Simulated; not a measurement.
## B started on a Li site in rocksalt LiF, 64 atoms, charge +2

All numbers come from an electronic-structure code (PAW, plane waves, no spin–orbit coupling) at the single k point (¼, ¼, ¼) without its symmetry partners. The atoms were relaxed with PBEsol in a fixed cell; other functionals are single points on those atoms unless said otherwise. The valence top and gap of the host come from its small cell on a dense mesh, with the band extrema sought between the mesh points, lined up by the mean potential, PBEsol gap 9.05 eV, HSE06 gap 11.54 eV. The charge correction uses an assumed dielectric constant of 9.0.

Relaxed structure:

```
F Li B
1.0
     8.01519    0.00000    0.00000
     0.00000    8.01519    0.00000
     0.00000    0.00000    8.01519
F Li B
32 31 1
Direct
  0.25173 0.00017 0.00188
  0.25768 0.00022 0.50113
  0.25182 0.50018 0.00829
  0.22754 0.50009 0.49747
  0.74657 0.00017 0.00057
  0.73570 0.00016 0.50084
  0.74901 0.50017 0.00243
  0.72798 0.50023 0.47970
  0.99866 0.25029 0.00126
  0.99599 0.24913 0.49951
  0.99867 0.75005 0.00127
  0.99604 0.75120 0.49949
  0.50045 0.24915 0.00392
  0.49696 0.34332 0.50306
  0.50043 0.75122 0.00395
  0.49682 0.65700 0.50295
  0.99936 0.00017 0.25335
  0.99807 0.00018 0.74823
  0.99753 0.50016 0.25096
  0.99159 0.50016 0.74807
  0.49909 0.00018 0.26424
  0.49879 0.00014 0.74225
  0.52017 0.50012 0.27190
  0.50246 0.50024 0.77243
  0.25687 0.25226 0.25554
  0.25253 0.25172 0.74745
  0.25688 0.74808 0.25556
  0.25249 0.74863 0.74742
  0.74336 0.25074 0.25658
  0.74435 0.25226 0.74304
  0.74337 0.74960 0.25657
  0.74438 0.74809 0.74306
  0.00129 0.00017 0.99865
  0.01000 0.00018 0.50253
  0.00576 0.50017 0.99412
  0.00343 0.50017 0.50422
  0.49743 0.00016 0.98998
  0.49365 0.00017 0.50628
  0.49567 0.50016 0.99654
  0.24625 0.25017 0.99996
  0.23249 0.26039 0.50206
  0.24626 0.75014 0.99998
  0.23252 0.73988 0.50206
  0.75243 0.24629 0.99869
  0.76846 0.23073 0.50247
  0.75244 0.75405 0.99873
  0.76853 0.76964 0.50250
  0.24656 0.00016 0.25117
  0.24866 0.00017 0.75130
  0.23052 0.50013 0.25296
  0.25439 0.50018 0.74556
  0.75247 0.00017 0.24751
  0.74877 0.00018 0.75339
  0.77494 0.50013 0.22503
  0.74693 0.50021 0.76941
  0.00124 0.24627 0.24753
  0.99995 0.25021 0.75364
  0.00124 0.75405 0.24754
  0.99997 0.75016 0.75365
  0.49744 0.23070 0.23143
  0.49788 0.26045 0.76745
  0.49749 0.76962 0.23147
  0.49788 0.73995 0.76748
  0.55198 0.50017 0.44789
```

Chemical potentials μ are those of reference phases of the elements at zero temperature by the same functional (the usual solids, diamond for C, grey Sn, and the molecules H2, N2, O2, F2, Cl2, Br2 and S8).

```csv
functional,E(defect) − E(host) − Σ nμ + q·E_VBM (eV),monopole (eV),alignment (eV),formation energy at E_F = VBM (eV),moment (μB),"wall time, shared host"
PBEsol,-4.60,1.13,0.14,-3.33,0 (no spin),31 s on NVIDIA H100 (relaxation)
```

(1) Estimate the formation energy and moment that HSE06 gives on these atoms.

(2) How does the monopole term follow by hand for this cubic cell?

HSE06 one-electron levels near the gap (the ten most localised at most), from the host's valence top, not corrected for the charge's images:

| level (eV) | spin | filling | atoms sharing it | element of the atom with most weight |
| --- | --- | --- | --- | --- |
| -0.17 | both | 2.00 | 23.1 | spread |
| -0.15 | both | 2.00 | 16.8 | F |
| -0.11 | both | 2.00 | 22.2 | spread |
| -0.10 | both | 2.00 | 20.6 | spread |
| -0.10 | both | 2.00 | 23.0 | spread |
| -0.04 | both | 2.00 | 10.6 | F |
| 0.07 | both | 2.00 | 22.1 | spread |
| 0.08 | both | 2.00 | 19.8 | spread |
| 0.10 | both | 2.00 | 19.4 | spread |
| 0.11 | both | 2.00 | 18.2 | F |

All elements are taken at their own reference at once; growth conditions shift these energies, within the limits that competing phases set.

One k point and a cell of this size can leave errors of several tenths of an eV in such numbers.

Answers

(1) -6.30 eV at E_F = VBM (-7.58 eV before the monopole term 1.13 eV and the alignment 0.15 eV), moment 0 (no spin).

(2) q²·α·e²/(4πε₀)/(2εL) with the Madelung constant α = 2.837 and e²/4πε₀ = 14.40 eV·Å: 4 × 2.837 × 14.40 / (2 × 9.0 × 8.015) = 1.13 eV.
